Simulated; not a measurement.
Theory: DFT PBE, scalar-relativistic, plane waves, PAW. Settings: cutoff 420 eV, Γ-centred meshes spaced at most about 0.3 Å⁻¹, and about 0.25 Å⁻¹ or finer for metals (2π included), Gaussian smearing. No spin polarisation.

All energies are static (0 K, no zero-point motion).

Compare these two cells of Cd2CuB2, each relaxed at this level.

1.

```yaml
crystal:
  lattice:
    - [3.46546, 0.00000, 0.00000]
    - [-1.73273, 3.00117, 0.00000]
    - [0.00000, 0.00000, 7.55536]
  atoms:
    - { symbol: Cd, position: [0.33333, 0.66667, 0.65260] }
    - { symbol: Cd, position: [0.66667, 0.33333, 0.34740] }
    - { symbol: Cu, position: [0.00000, 0.00000, 0.00000] }
    - { symbol: B, position: [0.33333, 0.66667, 0.98016] }
    - { symbol: B, position: [0.66667, 0.33333, 0.01984] }
```

2.

```yaml
crystal:
  lattice:
    - [3.39055, 0.00000, 0.00000]
    - [-1.69528, 2.93631, 0.00000]
    - [0.00000, 0.00000, 9.05310]
  atoms:
    - { symbol: Cd, position: [0.00000, 0.00000, 0.66594] }
    - { symbol: Cd, position: [0.00000, 0.00000, 0.33406] }
    - { symbol: Cu, position: [0.00000, 0.00000, 0.00000] }
    - { symbol: B, position: [0.33333, 0.66667, 0.00000] }
    - { symbol: B, position: [0.66667, 0.33333, 0.00000] }
```

Task: Which is lower in energy, and by how much?

Result: Cell 1 is lower, by 48 meV/atom. Cell 1 has space group P-3m1 (No. 164), 15.7 Å³/atom and no gap on its mesh; cell 2 has space group P6/mmm (No. 191), 18.0 Å³/atom and no gap. Counting B atoms around Cd and Cu (those within 1.25 times the shortest such distance or 1.15 times the sum of covalent radii; the shortest distance is added where it is long for a bond), cell 1 has Cd 1, Cu 6 and cell 2 has Cd 6 from 3.6 Å, Cu 6. Cell 2 holds B–B nets (shortest 1.96 Å); in cell 1 the shortest B–B distance is 2.02 Å, near bonding range too. The denser one is the lower, and pressure would at first widen the difference. Even the lower one lies +0.43 eV/atom against the reference forms of the elements (uncorrected), so neither is stable at this level. In cell 1, Cd is surrounded by 1 B at 2.47 Å; Cu has 6 B at 2.01 Å; B is surrounded by 3 Cu at 2.01 Å, 3 B at 2.02 Å and 1 Cd at 2.47 Å. In cell 2, around Cd lie 1 Cd at 3.00 Å, 1 Cu at 3.02 Å, 6 Cd at 3.39 Å and 6 B at 3.60 Å; Cu has 6 B at 1.96 Å and 2 Cd at 3.02 Å; around B lie 3 B at 1.96 Å, 3 Cu at 1.96 Å, 6 B at 3.39 Å and 6 Cd at 3.60 Å. Both come from invented guesses.

Cells relaxed within their symmetry can be saddle points.
